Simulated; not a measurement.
# Energy ranking of HoSiI₄ structures

Computed with DFT PBE, scalar-relativistic, plane waves, PAW, and for the lanthanide a 4f-in-core norm-conserving potential. Settings: cutoff 690 eV, Γ-centred meshes spaced at most about 0.3 Å⁻¹, and about 0.25 Å⁻¹ or finer for metals (2π included), Gaussian smearing. No spin polarisation.

The zero of energy is the elements' standard structures at the same level; no fitted shifts are applied.

All energies are static (0 K, no zero-point motion). Only the structures computed here compete, so a lower one can exist. No dispersion correction is applied, so the spacing and binding between layers, chains or molecules are poorly described (P2/m, P-6m2), and this can change margins and order among such cells. Spin–orbit coupling, which can matter for I, is left out. In P2/m, P-6m2, R3m an odd number of valence electrons (the lanthanide is held trivalent, its 4f shell in the core) allows no gap without spin; another valence of the lanthanide, a larger cell or a magnetic state could open one. The reference form of I is held partly by dispersion forces, which this level lacks.

Invented guesses were relaxed alike, and ends that match in structure were merged. ΔE counts from the first row. Coordination counts I or Si atoms around Ho (for each partner element, those within 1.25 times its shortest distance or 1.15 times the sum of covalent radii, where it is the nearest in units of that sum or under 1.3). The ends were matched against large subsets of the Crystallography Open Database and the Materials Project, so a missing match doesn't prove that a structure is unreported.

```json
{"#": "1", "reached from": "LiAgF4 type (P2/m)", "type and space group": "P2/m (No. 10)", "atoms": "6", "Å³/atom": "45.1", "coordination": "Ho 6", "ΔE (meV/atom)": "0", "gap on mesh (eV)": "0.00", "in databases": "no match"}
{"#": "2", "reached from": "TaWSe4 type (P-6m2)", "type and space group": "P-6m2 (No. 187)", "atoms": "6", "Å³/atom": "39.2", "coordination": "Ho 6", "ΔE (meV/atom)": "43", "gap on mesh (eV)": "0.00", "in databases": "no match"}
{"#": "3", "reached from": "random cell", "type and space group": "R3m (No. 160)", "atoms": "6", "Å³/atom": "42.3", "coordination": "Ho 7", "ΔE (meV/atom)": "140", "gap on mesh (eV)": "0.00", "in databases": "no match"}
```

The lowest: Space group P2/m (No. 10), monoclinic, a = 8.099 Å, b = 4.297 Å, c = 8.676 Å, β = 116.3°. Ho has 6 I at 3.03–3.06 Å; Si has 4 I at 2.95 Å; I on its first site is surrounded by 2 Ho at 3.03 Å; around I on its second site lie 2 Si at 2.95 Å and 1 Ho at 3.06 Å. Its energy over the elements is −0.62 eV/atom. A negative formation energy is needed for stability but isn't enough: competing phases decide. An observed structure of this formula, if there is one, may be missing.

Space group P2/m (No. 10). a = 8.099 Å, b = 4.297 Å, c = 8.676 Å, α = 90.00°, β = 116.33°, γ = 90.00°
| atom | site | symmetry | x | y | z |
| --- | --- | --- | --- | --- | --- |
| Ho | 1h | 2/m | 0.5000 | 0.5000 | 0.5000 |
| Si | 1a | 2/m | 0.0000 | 0.0000 | 0.0000 |
| I | 2m | m | 0.5692 | 0.0000 | 0.2900 |
| I | 2n | m | 0.9130 | 0.5000 | 0.7419 |

The second: Space group P-6m2 (No. 187), hexagonal, a = 4.081 Å, c = 16.314 Å. Ho is surrounded by 6 I at 3.07 Å; Si is surrounded by 6 I at 3.02 Å; around I on its first site lie 3 Ho at 3.07 Å; around I on its second site lie 3 Si at 3.02 Å. Counting I or Si atoms around Ho, the first and the second both have Ho 6. Cells relaxed within their symmetry can be saddle points.

```
CELL_PARAMETERS angstrom
4.08107 0.00000 0.00000
-2.04054 3.53431 0.00000
0.00000 0.00000 16.31379
ATOMIC_POSITIONS crystal
Ho 0.66667 0.33333 0.50000
Si 0.66667 0.33333 0.00000
I 0.33333 0.66667 0.62105
I 0.00000 0.00000 0.88397
I 0.00000 0.00000 0.11603
I 0.33333 0.66667 0.37895
```

Some candidate types were left out of the draw beforehand, so a known form may be missing.

The lanthanide is trivalent by construction, without f bands, f moments or other valences. The reference runs of the other elements, and any phases without the lanthanide, used 420 eV, which shifts energies against them by under 10 meV/atom. The lanthanide's reference is the lowest of its hcp, dhcp and fcc cells.
